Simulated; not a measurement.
# What relativity does to VPt3

```xyz
4
Lattice="-1.9433 1.9433 3.9636 1.9433 -1.9433 3.9636 1.9433 1.9433 -3.9636" Properties=species:S:1:pos:R:3 pbc="T T T"
V     0.0000    0.0000    0.0000
Pt    0.0000    0.0000    3.9636
Pt    0.0000    1.9433    1.9818
Pt    1.9433    0.0000    1.9818
```

The cell comes from a relaxation on PAW files under the same functional, begun from a database entry that needn't be the ground state.

All-electron LAPW under PBE, with a Γ-centred 13×13×13 k mesh, Fermi–Dirac smearing of 0.05 eV, spin-polarised from start moments V1 1.5 μB. The basis error target is 0.5 meV/atom. The same cell is solved at each level of relativity (Schrödinger's equation, the scalar-relativistic one), and each level may then relax the cell.

The elements are taken as Pt fcc, V bcc, each relaxed on PAW files under the same functional and computed by the same method as the compound; zero-point and thermal terms are left out. Formation energies keep the scalar-relativistic cells of compound and elements, so at the other levels neither side is at rest.

Other magnetic orders may lie lower.

Spin–orbit coupling wasn't run.

```csv
level,P at the cell (GPa),gap (eV),ΔE(formation) at the fixed cells (eV/atom),relaxed V (Å³/atom)
scalar-relativistic,-0.03,0.00,-0.459,14.97
non-relativistic,?,0.00,?,–
```

Fill in "P at the cell (GPa)" for the row "non-relativistic".

28.5.

Give the missing entry: row "non-relativistic", column "ΔE(formation) at the fixed cells (eV/atom)".

-0.139.

How do the Löwdin populations move when relativity is switched off?

V 4s 0.83 → 0.79, Pt 6s 1.02 → 0.86, Pt 5d 8.92 → 9.18 electrons an atom. The projections hold only the shells that the free atoms fill, so charge of other character is partly counted to these shells and partly left out.

Cost: 3 timed runs behind this (inputs of 4 atoms) took 8.7 to 12 min of wall time each, on 2 threads of Arm Neoverse V2. Launch command: `dft run input.yaml --threads 2 --pin off --max-ram 6144MiB --backend cpu --events-out ev --progress --plain --runs-dir out`. The hosts were shared, and the program was a development build.
